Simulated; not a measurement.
## CoSi: a first pass over candidate cells

Method: DFT PBE, scalar-relativistic, plane waves, PAW. The screen uses 420 eV, coarse Γ-centred meshes (up to 0.6 Å⁻¹ on the start cell), Gaussian smearing of 0.2 eV, tolerances of 0.08 eV/Å and 0.8 GPa and 16 steps at most, with the symmetry of each start kept. Magnetic atoms start with parallel moments. Energies are free energies per atom, good to about 0.1 eV/atom between metallic cells, end volumes are rough, and groups of ends are read at 0.1 Å.

The candidates are structure types from databases with the species swapped, cells proposed by chemical analogy and random cells on Wyckoff sites, with guessed sizes. Not shown: 1 further candidate, unfinished, in doubt or set aside.

```tsv
#	made from	sites	V start (Å³/atom)
1	proposed by analogy (Pm-3m)	Co 1a; Si 1b	11.2
2	CdIn cell (P-6m2)	Co 1e; Si 1b	12.8
3	YbO cell (Fm-3m)	Co 4b; Si 4a	11.3
4	random sites (P6/mmm)	Co 1a; Si 1b	12.6
5	VFe cell (Pm-3m)	Co 1a; Si 1b	12.9
6	proposed by analogy (P6_3/mmc)	Co 2a; Si 2c	12.1
7	ZrH cell (P4_2/mmc)	Co 2d; Si 2f	13.6
8	proposed by analogy (P2_13)	Co 4a; Si 4a	11.2
9	PtPb cell (P6_3/mmc)	Co 2c; Si 2a	11.6
10	proposed by analogy (Pnma)	Co 4c; Si 4c	11.8
11	random sites (Fd-3m)	Co 8a; Si 8b	13.7
12	proposed by analogy (Pnma)	Co 4c; Si 4c	11.5
13	random sites (P4/mmm)	Co 1a; Si 1b	14.4
14	CdAg cell (Pm-3m)	Co 1b; Si 1a	10.9
15	VRu cell (P4/mmm)	Co 1d; Si 1a	12.8
16	HoS cell (Fm-3m)	Co 4a; Si 4b	10.8
17	random sites (P6/mmm)	Co 1b; Si 1a	12.4
18	proposed by analogy (P6/mmm)	Co 3f; Si 2d, 1a	12.4
19	InNi cell (P6/mmm)	Co 3f; Si 2d, 1a	12.3
20	IrOs cell (P-6m2)	Co 1a; Si 1d	12.5
```

Q: Which candidates end lowest after the short relaxation, and how do the others rank?

A: The lowest end has space group P2_13 (No. 198) and 10.9 Å³/atom; only candidate 8 reaches it. The lowest start before relaxing, candidate 8, is that one. 1 other end lies within 0.1 eV/atom of it, so the top isn't resolved yet.

```csv
#,E start (eV/atom),E end (eV/atom),end group,V end (Å³/atom),finished,same end as
8,0.01,0.00,P2_13,10.9,yes,-
10,0.14,0.08,Pnma,11.6,yes,-
19,0.23,0.17,P6/mmm,12.6,yes,-
18,0.19,0.17,P6/mmm,12.6,yes,19
14,0.20,0.20,Pm-3m,10.8,yes,-
5,0.39,0.20,Pm-3m,10.8,yes,14
1,0.21,0.20,Pm-3m,10.8,yes,14
15,0.37,0.20,Pm-3m,10.8,yes,14
6,0.28,0.24,P6_3/mmc,12.4,yes,-
20,0.56,0.24,P-6m2,11.3,yes,-
2,0.87,0.25,P-6m2,11.3,yes,20
12,0.99,0.28,Pnma,11.0,yes,-
9,0.60,0.51,P6_3/mmc,12.6,yes,-
7,1.55,0.64,P4_2/mmc,12.6,stopped early,-
11,0.85,0.68,Fd-3m,11.4,yes,-
16,0.88,0.70,Fm-3m,12.7,yes,-
3,0.80,0.71,Fm-3m,12.6,yes,16
17,1.13,1.10,P6/mmm,13.0,yes,-
4,3.04,1.12,P6/mmm,13.0,yes,17
13,1.36,1.15,P4/mmm,13.9,yes,-
```

Energies count from the lowest end; groups are read at 0.1 Å. Cells stopped early, at the step cap or the time limit, are upper bounds. Ends are matched loosely, so a merged end can be a slightly distorted copy, and ends listed apart can be strained forms of one structure.

The starting moments died out in most of the four lowest ends; another start or a finer mesh might hold them. The runs shown took about 32 CPU minutes on Intel(R) Xeon(R) Processor @ 2.50GHz (Skylake/Cascade Lake), a shared host. Some structure types and database cells were kept out of the candidates from the start, so a known form may be missing.
